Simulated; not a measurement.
The calculation used DFT PBE, scalar-relativistic, plane waves, PAW. Settings: cutoff 420 eV, Γ-centred meshes spaced at most about 0.3 Å⁻¹, and about 0.25 Å⁻¹ or finer for metals (2π included), Gaussian smearing. No spin polarisation.

Each guess is relaxed in cell and atoms at zero pressure, on a coarse mesh first where it starts far from rest and then on a converged one. The steps can't lower the symmetry of the start, but it can rise. Energies are static (0 K, no zero-point motion).

Two unrelaxed guesses for MgCd2Se3:

A.

```cif
data_structure
_symmetry_space_group_name_H-M 'I4/mmm'
_symmetry_Int_Tables_number 139
_cell_length_a 4.1330
_cell_length_b 4.1330
_cell_length_c 17.5349
_cell_angle_alpha 90.000
_cell_angle_beta 90.000
_cell_angle_gamma 90.000
_cell_volume 299.53
loop_
_atom_site_label
_atom_site_type_symbol
_atom_site_symmetry_multiplicity
_atom_site_Wyckoff_symbol
_atom_site_fract_x
_atom_site_fract_y
_atom_site_fract_z
_atom_site_occupancy
Mg1 Mg 2 b 0.50000 0.50000 0.00000 1
Cd1 Cd 4 e 0.50000 0.50000 0.33333 1
Se1 Se 2 a 0.00000 0.00000 0.00000 1
Se2 Se 4 e 0.50000 0.50000 0.16667 1
```

B.

```cif
data_structure
_symmetry_space_group_name_H-M 'P3m1'
_symmetry_Int_Tables_number 156
_cell_length_a 4.1330
_cell_length_b 4.1330
_cell_length_c 10.1238
_cell_angle_alpha 90.000
_cell_angle_beta 90.000
_cell_angle_gamma 120.000
_cell_volume 149.76
loop_
_atom_site_label
_atom_site_type_symbol
_atom_site_symmetry_multiplicity
_atom_site_Wyckoff_symbol
_atom_site_fract_x
_atom_site_fract_y
_atom_site_fract_z
_atom_site_occupancy
Mg1 Mg 1 b 0.33333 0.66667 0.66667 1
Cd1 Cd 1 a 0.00000 0.00000 0.00000 1
Cd2 Cd 1 c 0.66667 0.33333 0.33333 1
Se1 Se 1 a 0.00000 0.00000 0.75000 1
Se2 Se 1 b 0.33333 0.66667 0.41667 1
Se3 Se 1 c 0.66667 0.33333 0.08333 1
```

Question: Which guess leads to the lower structure, and by how much?

Answer: B ends lower, by 114 meV/atom. A: I4/mmm at 25.0 Å³/atom → I4/mmm at 22.8 Å³/atom; B: P3m1 at 25.0 Å³/atom → P3m1 at 28.8 Å³/atom. Counting Se atoms around Cd and Mg (those within 1.25 times the shortest such distance or 1.15 times the sum of covalent radii, 1.27 where that leaves under three), the end of A has Mg 6, Cd 6 and the end of B has Mg 4, Cd 4. End of A. Conventional cell: a = 4.008 Å, c = 17.041 Å. Around Mg lie 6 Se at 2.79–2.83 Å; Cd has 6 Se at 2.83–2.89 Å; Se on a site of symmetry 4/mmm has 4 Mg at 2.83 Å and 2 Cd at 2.84 Å; 1 more site not described. End of B. Conventional cell: a = 4.338 Å, c = 10.596 Å. Mg is surrounded by 4 Se at 2.60–2.62 Å; around Cd on its first site lie 4 Se at 2.67–2.68 Å; Se on its first site has 4 Cd at 2.67–2.68 Å; 3 more sites not described.

Ends held by symmetry can be saddle points. Neither end is the lowest form computed: that has Mg and Cd ordered on wurtzite sites, space group P3m1 (No. 156) and lies 1 meV/atom below the better end. Some structure types and database cells were kept out of the candidates from the start, so a known form may be missing.
